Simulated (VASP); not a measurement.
## From an unnamed-code input to VASP: TlBr (rocksalt)

Unnamed-code input

```yaml
crystal:
  lattice:
    - [0.0, 3.3857452273, 3.3857452273]
    - [3.3857452273, 0.0, 3.3857452273]
    - [3.3857452273, 3.3857452273, 0.0]
  atoms:
    - { symbol: Tl, position: [0.0, 0.0, 0.0] }
    - { symbol: Br, position: [0.5, 0.5, 0.5] }
kpoints:
  mp_grid: { grid: [6, 6, 6] }
hamiltonian:
  xc: lda
scf:
  occupations: { method: fermi_dirac, width: 0.02 }
relax:
  f_tol: 0.005
  cell: {}
```

Write VASP inputs for this cell and level of theory.



INCAR

```
EDIFFG = -5E-3
PREC = Accurate
IBRION = 2
GGA = CA
NELM = 120
EDIFF = 1E-7
SIGMA = 0.02
LCHARG = .FALSE.
LWAVE = .FALSE.
LASPH = .TRUE.
ENCUT = 600
LREAL = .FALSE.
NSW = 40
NBANDS = 17
ISIF = 3
ISMEAR = -1
```

KPOINTS

```
KPOINTS created by Atomic Simulation Environment
0
Gamma
6 6 6
0 0 0
```

POSCAR

```
Tl Br
 1.0000000000000000
     0.0000000000000000    3.3857452273125208    3.3857452273125208
     3.3857452273125208    0.0000000000000000    3.3857452273125208
     3.3857452273125208    3.3857452273125208    0.0000000000000000
 Tl  Br
   1   1
Cartesian
  0.0000000000000000 -0.0000000000000000 -0.0000000000000000
  3.3857452273125208  3.3857452273125208  3.3857452273125208
```

VASP ran with the recommended LDA PAW datasets (20 valence electrons in the cell). Other inputs would serve too.

```tsv
	unnamed code	VASP
relaxed cell vector lengths	4.542, 4.542, 4.542 Å	4.544, 4.544, 4.544 Å
relaxed cell volume	66.24 Å³	66.36 Å³
```

Datasets and cutoffs are each program's own. VASP's cell holds 20 valence electrons and the unnamed code's 20. LDA means the Perdew–Zunger form with relativistic exchange in VASP and the Perdew–Wang form in the unnamed code.

Cost: the LDA relaxation behind this (2 atoms in its input) took 23 s of wall time on one MPI rank of Intel Xeon Platinum 8488C. Launch command: `mpirun -np 1 vasp_std`. The host was shared, so the time is rough.
